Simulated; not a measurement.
Slab of fcc Ag (111), 5 layers

The slab is cut from the fcc crystal, the stable phase, as relaxed on PAW files (17.28 Å³/atom), with 16 Å of vacuum and a dipole correction:

```
Ag
1.0
     2.90181    0.00000    0.00000
    -1.45091    2.51304    0.00000
     0.00000    0.00000   25.47730
Ag
5
Cartesian
  2.1764 0.4188 8.0000
  -0.7255 2.0942 10.3693
  0.7255 1.2565 12.7386
  2.1764 0.4188 15.1080
  -0.7255 2.0942 17.4773
```

Level of theory: DFT with r²SCAN, scalar-relativistic, in the program; a Γ-centred 16×16×1 k mesh, Fermi–Dirac smearing of 0.05 eV, no spin polarisation. LAPW: all electrons, basis error target 1 meV/atom; PAW: frozen-core files, cutoff 500 eV.

The bulk energy comes from a cell in the slab's orientation on a 16×16×6 mesh. The surface energy is (E(slab) − N·E(bulk))/2A at zero smearing, the mean of both faces; thin slabs carry quantum-size effects.

The PAW files were made under PBE.

Question: As cut, the LAPW slab lies 0.858 eV above 5 atoms of bulk. What surface energy is that?

Answer: Over two faces of 7.29 Å² it is 58.8 meV/Å², and times 16.02 J/m² per eV/Å² that gives γ = 0.943 J/m².

```
method  γ as cut (J/m²)  γ relaxed (J/m²)  Φ as cut (eV)  Φ relaxed (eV)
  LAPW            0.943             0.942           4.44            4.45
```

Question: How do the spacings between the planes relax?

Answer: From the bottom face up: d12 -0.3 % of 2.369 Å, d23 -0.8 % of 2.369 Å, d34 -0.8 % of 2.369 Å, d45 -0.3 % of 2.369 Å.

Question: What changes if the images along the normal are cut off in place of the dipole correction?

Answer: LAPW then gives: no gap, work function 4.45 eV; PAW: no gap, work function 4.45 eV.

Question: A field of 0.5 V/Å is applied along the normal, atoms held. What follows?

Answer: LAPW finds an induced dipole of 0.2586 e·Å a cell (PAW 0.2587), that is 12.83 Å for 4πα over the area, against 9.43 Å between the outer atoms.

Question: A 3d core hole is made on one atom of each kind in every 1×1 cell (PAW hole dataset, neutral cell, valence without spin). What does it cost by layer?

Answer: layer 1 371.00 eV, layer 2 371.28 eV, layer 3 371.27 eV. Shifts between layers mean more than the absolute values, and a whole layer of holes screens otherwise than one hole.

Question: In the relaxed 1×1 cell, replace the outer, then the middle Ag by Cd, which changes a whole layer. What shift does this Z+1 picture give?

Answer: E(outer) − E(middle) = -0.25 eV by LAPW and -0.25 eV by PAW; a positive value puts the surface line at higher binding energy.

Timing: 15 timed runs behind this (inputs of 3 to 5 atoms) took 8.6 s to 2.2 min of wall time each (median 56 s), on 2 threads of Intel Xeon Platinum 8488C (Sapphire Rapids). Launch command: `dft run input.yaml --threads 2 --pin off --max-ram 4096MiB --backend cpu --events-out ev --progress --plain --runs-dir out`. The hosts were shared, so the times are rough. The program was a development build.
